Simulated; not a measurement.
All numbers below come from an electronic-structure code, DFT PBE, scalar-relativistic, plane waves, PAW. All cells share a 420 eV cutoff and Γ-centred k meshes spaced at most about 0.3 Å⁻¹ (about 0.25 or finer for metals, 2π included). No spin polarisation.

Temperature and zero-point effects are left out.

Compare these two cells of Al₄Ni₃Pd, each relaxed at this level.

A.

```yaml
crystal:
  lattice:
    - [2.92566, 0.00000, 0.00000]
    - [0.00000, 2.92566, 0.00000]
    - [0.00000, 0.00000, 11.89746]
  atoms:
    - { symbol: Al, position: [0.00000, 0.00000, 0.85977] }
    - { symbol: Al, position: [0.00000, 0.00000, 0.14023] }
    - { symbol: Al, position: [0.00000, 0.00000, 0.37990] }
    - { symbol: Al, position: [0.00000, 0.00000, 0.62010] }
    - { symbol: Ni, position: [0.50000, 0.50000, 0.26026] }
    - { symbol: Ni, position: [0.50000, 0.50000, 0.50000] }
    - { symbol: Ni, position: [0.50000, 0.50000, 0.73974] }
    - { symbol: Pd, position: [0.50000, 0.50000, 0.00000] }
```

B.

```yaml
crystal:
  lattice:
    - [5.88946, 0.00000, 0.00000]
    - [0.00000, 5.88946, 0.00000]
    - [0.00000, 0.00000, 2.94076]
  atoms:
    - { symbol: Al, position: [0.25940, 0.74060, 0.00000] }
    - { symbol: Al, position: [0.25940, 0.25940, 0.00000] }
    - { symbol: Al, position: [0.74060, 0.74060, 0.00000] }
    - { symbol: Al, position: [0.74060, 0.25940, 0.00000] }
    - { symbol: Ni, position: [0.50000, 0.00000, 0.50000] }
    - { symbol: Ni, position: [0.50000, 0.50000, 0.50000] }
    - { symbol: Ni, position: [0.00000, 0.50000, 0.50000] }
    - { symbol: Pd, position: [0.00000, 0.00000, 0.50000] }
```

Question: Which is lower in energy, and by how much?

Answer: A is lower, by 9 meV/atom. A has space group P4/mmm (No. 123), 12.7 Å³/atom and no gap on its mesh; B has space group P4/mmm (No. 123), 12.8 Å³/atom and no gap. Counting all near atoms (those within 1.25 times the shortest distance at each site; a plus sign parts nearer from farther groups; a slash parts the counts of unlike sites), A has Al 13/8+6, Ni 8+6, Pd 8+6 and B has Al 14, Ni 8+6, Pd 8+6. Both come from invented guesses. Shaken at random and relaxed again, B came back. Checks on A: no imaginary mode at Γ (other wave vectors untested).

For metals, differences of a few meV/atom aren't resolved. Cells without such a test can be saddle points.

Both cells are ordered variants of the B2 (CsCl-type) structure of NiAl, with Pd replacing a quarter of the Ni. Every Ni and Pd keeps eight Al nearest neighbours, so the transition-metal d–Al sp bonding is largely shared, and the 9 meV/atom reflects how Pd is arranged. The differing Al counts come from small shifts across the distance cutoff, not from a change of structure type.

The preference for A probably stems from size mismatch. Pd is larger than Ni, and where it fills whole layers, the adjacent Al planes can move away along c, lengthening the Pd–Al contacts while leaving the Ni–Al contacts nearly uniform. In B, Pd forms columns; the Al atoms shift sideways, but the Pd–Al contacts stay shorter and the Ni–Al contacts split into unequal sets. A also has more Pd–Pd contacts between neighbouring B2 cells, so avoiding such contacts evidently doesn't decide the order. The comparison supports a modest preference for layers over columns, but doesn't show that either resists separation into NiAl and PdAl.
